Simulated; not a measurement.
## NaLuS2 (NaFeO2-type structure)

Computed with an electronic-structure code (plane waves, PAW, 420 eV cutoff): PBEsol, scalar-relativistic, no spin polarisation, Γ-centred 10×10×10 mesh, 0.05 eV Gaussian smearing; PAW files: the program's generated set soft_2.

```cif
data_structure
_symmetry_space_group_name_H-M 'P 1'
_symmetry_Int_Tables_number 1
_cell_length_a 6.9531
_cell_length_b 6.9531
_cell_length_c 6.9531
_cell_angle_alpha 32.135
_cell_angle_beta 32.135
_cell_angle_gamma 32.135
_cell_volume 84.52
loop_
_atom_site_label
_atom_site_type_symbol
_atom_site_fract_x
_atom_site_fract_y
_atom_site_fract_z
_atom_site_occupancy
Na1 Na 0.50000 0.50000 0.50000 1
Lu1 Lu 0.00000 0.00000 0.00000 1
S1 S 0.25873 0.25873 0.25873 1
S2 S 0.74127 0.74127 0.74127 1
```

The start was a prototype's sites filled with these elements; the Crystallography Open Database holds the compound in this structure.

Cell and atoms are those of this level's equilibrium.

Path: Γ–T–H2 | H0–L–Γ–S0 | S2–F–Γ, with Γ = (0.000, 0.000, 0.000), T = (0.500, 0.500, 0.500), H2 = (0.814, 0.186, 0.500), H0 = (0.500, -0.186, 0.186), L = (0.500, 0.000, 0.000), S0 = (0.343, -0.343, 0.000), S2 = (0.657, 0.000, 0.343), F = (0.500, 0.000, 0.500) in reciprocal vectors of the calculation's cell.

Task: Is it a metal or an insulator, and if it has a gap, where are the band edges on this path?

Result: An insulator with a gap of 2.08 eV on the path, the valence band topping at Γ and the conduction band bottoming at F; the smallest direct gap is 3.07 eV.

Bands as a text map, energy in eV from the Fermi level (dashes), each leg drawn with the same width:
```
  3.71 |                ** *       *     *    ***********      
  3.43 |   *     *    *****        * *    *  *           ***   
  3.14 |  *              *          *    *  ***            *** 
  2.86 |****    *    **** *          **** ***  **            **
  2.57 |**************     *         ******      *           **
  2.29 |          **                *             *         *  
  2.00 |                    *      *               *       *   
  1.71 |                     *   **                       *    
  1.43 |                      ***                   **   *     
  1.14 |                                              ***      
  0.86 |                                                       
  0.57 |                                                       
  0.29 |                                                       
  0.00 |-------------------------------------------------------
 -0.29 |                                                       
 -0.57 |                                                       
 -0.86 |                                                       
 -1.14 |*********                    *****                   **
 -1.43 |***     **                 ** ** **                ****
 -1.71 |   *      **              ** *   ***              *    
 -2.00 |    *    ** **       ******        **      *******  *  
 -2.29 |     *  *  *  ***   *   **  *          ****  * *       
 -2.57 |      **  **************          * ***************    
 -2.86 |******************* **************** ************* ****
 -3.14 |        *    *     ******  * *   *  *      *      * *  
 -3.43 |                  *      ****     ****    *        *   
 -3.71 |         **   **** ********        ***********         
 -4.00 |        ***********                ** ***     *****    
        Γ      T      HH       L       Γ       SS      F      Γ
```

Formal charges Na⁺, Lu³⁺, S²⁻ balance and leave closed shells on every ion, so a band insulator is expected, and the gap is 2.08 eV.

Within 0.6 eV of the edges the projected states are 93 % S 3p at the top of the valence band and 79 % Lu 5d at the bottom of the conduction band. The lowest excitation takes an electron from S back to Lu, as in polar semiconductors.

Semilocal functionals underestimate band gaps, commonly by a third or more. These numbers lack spin–orbit coupling.

Run time: the PBEsol single point behind this (4 atoms in its input) took 22 s of wall time on 4 threads (processor not recorded). The program was a development build.
